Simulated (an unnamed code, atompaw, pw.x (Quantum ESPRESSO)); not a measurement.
## pw.x on sc W: one setting changed

Potential: PAW, atompaw 4.2.0.5, PBE; core [Kr] 4d10 4f14, reference 5s2 5p6 5d4 6s2 6p0; waves: 5s (bound): rc 1.20 bohr; 6s (bound): rc 2.55 bohr; 5p (bound): rc 2.25 bohr; 6p (bound, empty): rc 2.55 bohr; 5d (bound): rc 2.55 bohr; 5d channel at 2 Ry: rc 2.55 bohr; local part: bessel scheme, radius 1.75 bohr; core correction: smooth core density matched at 2.20 bohr; augmentation: besselshape compensation charge, radius 1.95 bohr; PAW radius 2.55 bohr; waves and projectors: custom polynom vanderbiltortho.

The reference run (k-mesh 12³, cutoffs 100/900 Ry, Fermi–Dirac 0.01 Ry, mixing_beta 0.4, conv_thr 1e-9, no spin) gives -2.41 GPa at 18.539 Å³/atom, where all-electron LAPW gives -2.09 GPa. This run, with its own iteration cap, changes degauss to 0, a wrong or extreme entry chosen on purpose.

```
&control
  calculation='scf', prefix='x', pseudo_dir='./', outdir='./tmp', tstress=.true., disk_io='none'
/
&system
  ibrav=0, nat=1, ntyp=1, ecutwfc=100, ecutrho=900, nbnd=15,
  occupations='smearing', smearing='fd', degauss=0
/
&electrons
  conv_thr=1e-09, mixing_beta=0.4, electron_maxstep=70
/
ATOMIC_SPECIES
W 1.0 W.UPF
CELL_PARAMETERS angstrom
  2.64664343 0.00000000 0.00000000
  0.00000000 2.64664343 0.00000000
  0.00000000 0.00000000 2.64664343
ATOMIC_POSITIONS crystal
W 0.0000 0.0000 0.0000
K_POINTS automatic
12 12 12 0 0 0
```

```bash
pw.x < W.scf.in > W.scf.out
```

Task: How does the run end?

Result: It stops with "set_occupations: smearing requires a value for gaussian broadening (degauss)".

```
Error in routine  set_occupations (1):
      smearing requires a value for gaussian broadening (degauss)
```

The run took about 0.5 s on one core of a shared host (Intel(R) Xeon(R) 6975P-C, 192 threads, 1512 GiB, load 88).

The version of Quantum ESPRESSO was 7.5.
